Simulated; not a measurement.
These are results of DFT PBE, scalar-relativistic, plane waves, PAW, not measurements. Settings: cutoff 420 eV, Γ-centred meshes spaced at most about 0.3 Å⁻¹, and about 0.25 Å⁻¹ or finer for metals (2π included), Gaussian smearing. Cells run with spin keep no moment; the others have no spin polarisation.

These are static total energies at zero pressure.

**Question.** Order these relaxed structures of Si5C by energy, lowest first, with the energy over the lowest of them.
1.

Space group P6/mmm (No. 191). a = 4.698 Å, b = 4.698 Å, c = 4.735 Å, α = 90.00°, β = 90.00°, γ = 120.00°
```tsv
atom	site	symmetry	x	y	z
Si	3g	mmm	0.5000	0.0000	0.5000
Si	2c	-6m2	0.3333	0.6667	0.0000
C	1a	6/mmm	0.0000	0.0000	0.0000
```

2.

Space group P-6m2 (No. 187). a = 2.889 Å, b = 2.889 Å, c = 10.681 Å, α = 90.00°, β = 90.00°, γ = 120.00°
```json
{"atom": "Si", "site": "2h", "symmetry": "3m.", "x": "0.3333", "y": "0.6667", "z": "0.6139"}
{"atom": "Si", "site": "1c", "symmetry": "-6m2", "x": "0.3333", "y": "0.6667", "z": "0.0000"}
{"atom": "Si", "site": "2i", "symmetry": "3m.", "x": "0.6667", "y": "0.3333", "z": "0.8110"}
{"atom": "C", "site": "1f", "symmetry": "-6m2", "x": "0.6667", "y": "0.3333", "z": "0.5000"}
```

**Answer.** 2 (0 meV/atom), 1 (739 meV/atom). Counting Si atoms around C (those within 1.25 times the shortest such distance or 1.15 times the sum of covalent radii, 1.27 where that leaves under three; a plus sign parts nearer from farther groups; the shortest distance is added where it exceeds 1.18 times the sum of covalent radii): cell 2 has C 6; cell 1 has C 6+12 from 2.7 Å. Cell 2 holds Si–Si pairs (shortest 2.43 Å); cell 1 holds Si–Si nets (shortest 2.35 Å). Both come from invented guesses. Shaken at random and relaxed again, cell 1 falls into a cell with space group P2_1 (No. 4), 0.97 eV/atom lower and the lowest form computed, so it is a saddle point or a shallow minimum. Even the lowest of the cells shown lies +0.64 eV/atom against the elements.

Cells without such a test can be saddle points. Some structure types and database cells were kept out of the candidates from the start, so a known form may be missing.
